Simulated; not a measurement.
Structure search for TiBrF3

Method: DFT PBE, scalar-relativistic, plane waves, PAW. All cells share a 420 eV cutoff and Γ-centred k meshes spaced at most about 0.3 Å⁻¹ (2π included). No spin polarisation.

Formation energies are uncorrected and refer to the elements' standard structures at the same level (F₂ as a molecule). The references include crystalline Br.

All energies are static (0 K, no zero-point motion). The comparison covers the computed candidates alone. Weakly bound directions are ill-defined at this level, which has no dispersion term (P1, R3m at 29.9 Å³/atom, R3m at 29.0 Å³/atom, P4/nmm, I4mm), and this can change margins and order among such cells. Kohn–Sham gaps at this level usually fall short of measured ones. The reference form of Br is held partly by dispersion forces, which this level lacks.

Invented guesses were relaxed alike, and ends that match in structure were merged. ΔE counts from the first row. Coordination counts Br or F atoms around Ti (for each partner element, those within 1.25 times its shortest distance or 1.15 times the sum of covalent radii, where it is the nearest in units of that sum or under 1.3).

```csv
#,reached from,type and space group,atoms,Å³/atom,coordination,ΔE (meV/atom),gap on mesh (eV)
1,Ag3SI type (P1),P1 (No. 1),5,29.1,Ti 4,0,3.60
2,FeBiO3 type (R3m),R3m (No. 160),5,29.9,Ti 4,4,3.58
3,a cell proposed by chemical analogy,R3m (No. 160),5,29.0,Ti 4,6,3.63
4,a cell proposed by chemical analogy,P4/nmm (No. 129),10,20.6,Ti 6,29,0.84
5,a cell proposed by chemical analogy,I4mm (No. 107),5,21.8,Ti 6,30,0.86
```

The lowest: Space group P1 (No. 1), triclinic, a = 5.076 Å, b = 5.098 Å, c = 6.648 Å, α = 102.8°, β = 104.3°, γ = 111.5°. Around Ti lie 3 F at 1.76 Å and 1 Br at 2.35 Å; around Br lies 1 Ti at 2.35 Å; F on its first site is surrounded by 1 Ti at 1.76 Å; F on its second site has 1 Ti at 1.76 Å; F on its third site is surrounded by 1 Ti at 1.76 Å. Its energy over the elements is −2.802 eV/atom. A negative formation energy is needed for stability but isn't enough: competing phases decide. An observed structure of this formula, if there is one, may be missing.

```cif
data_structure
_symmetry_space_group_name_H-M 'P1'
_symmetry_Int_Tables_number 1
_cell_length_a 5.0759
_cell_length_b 5.0984
_cell_length_c 6.6478
_cell_angle_alpha 102.827
_cell_angle_beta 104.262
_cell_angle_gamma 111.456
_cell_volume 145.59
loop_
_atom_site_label
_atom_site_type_symbol
_atom_site_symmetry_multiplicity
_atom_site_Wyckoff_symbol
_atom_site_fract_x
_atom_site_fract_y
_atom_site_fract_z
_atom_site_occupancy
Ti1 Ti 1 a 0.01291 0.11945 0.60327 1
Br1 Br 1 a 0.64948 0.76553 0.26156 1
F1 F 1 a 0.92909 0.02994 0.82753 1
F2 F 1 a 0.03552 0.47773 0.62004 1
F3 F 1 a 0.37301 0.14135 0.61960 1
```

The second: Space group R3m (No. 160), trigonal, a = 8.959 Å, c = 6.459 Å. Around Ti lie 3 F at 1.76 Å and 1 Br at 2.34 Å; around Br lies 1 Ti at 2.34 Å; F has 1 Ti at 1.76 Å. Counting Br or F atoms around Ti, the first and the second both have Ti 4. Cells relaxed within their symmetry can be saddle points.

```yaml
crystal:
  lattice:
    - [4.47949, 2.58624, 2.15301]
    - [-4.47949, 2.58624, 2.15301]
    - [0.00000, -5.17247, 2.15301]
  atoms:
    - { symbol: Ti, position: [0.96150, 0.96150, 0.96150] }
    - { symbol: Br, position: [0.59894, 0.59894, 0.59894] }
    - { symbol: F, position: [0.26859, 0.94907, 0.94907] }
    - { symbol: F, position: [0.94907, 0.94907, 0.26859] }
    - { symbol: F, position: [0.94907, 0.26859, 0.94907] }
```

Some types were kept out of the candidates beforehand, so the set may lack a known form.
